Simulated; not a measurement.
**Relaxing bismuth (bcc)**

Level of theory: DFT, RPBE, plane waves (420 eV) with PAW, scalar-relativistic. The PAW files were generated under PBE, with cores re-solved for the functional.

k-point mesh 11×11×11, Fermi-Dirac smearing 0.1 eV, no spin polarisation. Cell and atoms relax.

Starting structure:

```yaml
crystal:
  lattice:
    - [-1.9968533131, 1.9968533131, 1.9968533131]
    - [1.9968533131, -1.9968533131, 1.9968533131]
    - [1.9968533131, 1.9968533131, -1.9968533131]
  atoms:
    - { symbol: Bi, position: [0.0, 0.0, 0.0] }
hamiltonian:
  xc: rpbe
  pseudopotentials:
    kind: paw
    paw:
      Bi: "pseudopotentials/Bi.paw"
basis:
  ecutwfc: 420
  fft_grid_basis: typed
kpoints:
  mp_grid: { grid: [11, 11, 11], shift: [0, 0, 0] }
magnetization:
  spin_polarized: false
scf:
  occupations: { method: fermi_dirac, width: 0.1 }
relax:
  max_steps: 60
  f_tol: 0.01
  cell: {}
```

Task: What cell does the relaxation end in?

Result: Im-3m with a = 4.024 Å; 32.57 Å³ per atom against 31.85 at the start (2.3 %).

Task: How much energy does the relaxation gain?

Result: 2.4 meV per atom.

Cost: the RPBE relaxation behind this took 3.5 s on 2 threads (processor not recorded). The program was a development build.
